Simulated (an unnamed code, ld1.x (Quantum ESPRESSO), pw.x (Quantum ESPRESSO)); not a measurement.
# From atom to crystal: TM potential for chromium

```
Element                 : Cr
Generator               : ld1.x (Quantum ESPRESSO) 7.5
Type                    : norm-conserving Troullier–Martins (Kleinman–Bylander form)
Functional              : PBE
Relativity              : scalar-relativistic
Frozen core             : [Ar]
Valence charge          : 6
Reference configuration : 3d5 4s0 4p1
Partial waves           : 4s (bound, empty): rc 2.15 bohr; 4p (bound): rc 3.55 bohr; 4f channel at 0.1 Ry: rc 3.35 bohr; 3d (bound): rc 1.85 bohr
Local potential         : the d channel
Core correction         : Bessel-smoothed model core inside 1.85 bohr
```

Atomic tests: cutoffs needed: 70 Ry and 90 Ry (the cutoffs (Ry, on a coarse ladder) from which the occupation-weighted sum of valence levels, in a spherical-Bessel basis at the reference potential, stays within 10 and 1 mRy of its value at 400 Ry); ghost test: ghost states, extra bound levels that the all-electron valence spectrum of the same l lacks: s at -125.5 eV, p at -41.3 eV; a true bound ghost makes a file unfit for plane-wave use (spherical-Bessel basis up to 400 Ry, 20 bohr box); configuration tests: 3 of 7 tests not solved or not reliable.

Crystal test: diamond Cr in pw.x 7.5, no spin, 9³ k-points, Fermi–Dirac smearing 0.01 Ry, cutoffs 110/440 Ry. The reference is all-electron LAPW (unnamed code) with the same functional, mesh and smearing; V0 and B0 come from Birch–Murnaghan fits to the pressures at five volumes. Errors are pseudo minus all-electron; Δ is the rms difference of the E(V) curves that follow from these fits, minima aligned, over ±6 % about the mean V0. Mesh and smearing are coarse, so the numbers serve the comparison and aren't converged zero-temperature values; the lattice is a test structure that the element need not adopt. Spin polarisation and strong correlation are left out, which matters for this element.

```tsv
V (Å³/atom)	P all-electron (GPa)	P pseudo (GPa)
15.808	5.62	83.84
16.224	2.61	77.79
16.640	-0.06	72.20
17.056	-2.42	67.04
17.472	-4.52	62.29
```

All-electron: a0 = 5.105 Å (V0 = 16.63 Å³/atom), B0 = 100.6 GPa.

Pseudopotential: mean pressure error (GPa): +72.39. The pressure does not cross zero within the volumes sampled, so no fit is given. The largest radius (3.55 bohr) exceeds half the bond length (2.09 bohr), so the spheres overlap, which is one possible source of error among others. This is a poor potential for the solid. Note: ghost states, extra bound levels that the all-electron valence spectrum of the same l lacks: s at -125.5 eV, p at -41.3 eV. A true bound ghost makes a file unfit for plane-wave use. Atomic configuration tests: 3 of 7 tests not solved or not reliable.

Task: At the middle volume, how do free energy and pressure move when the wave cutoff is lowered (ecutrho kept at four times it)?

Result:

```json
{"cutoff (Ry)": "50", "shift of F (meV/atom)": "+804.8", "shift of P (GPa)": "-30.73"}
{"cutoff (Ry)": "66", "shift of F (meV/atom)": "+363.7", "shift of P (GPa)": "-3.92"}
{"cutoff (Ry)": "88", "shift of F (meV/atom)": "+80.6", "shift of P (GPa)": "-3.79"}
```

The run at the middle volume (35 k-points, 36 iterations) took about 4 min on one core of a shared host (Neoverse-N1, 64 threads, 124 GiB, load 58).
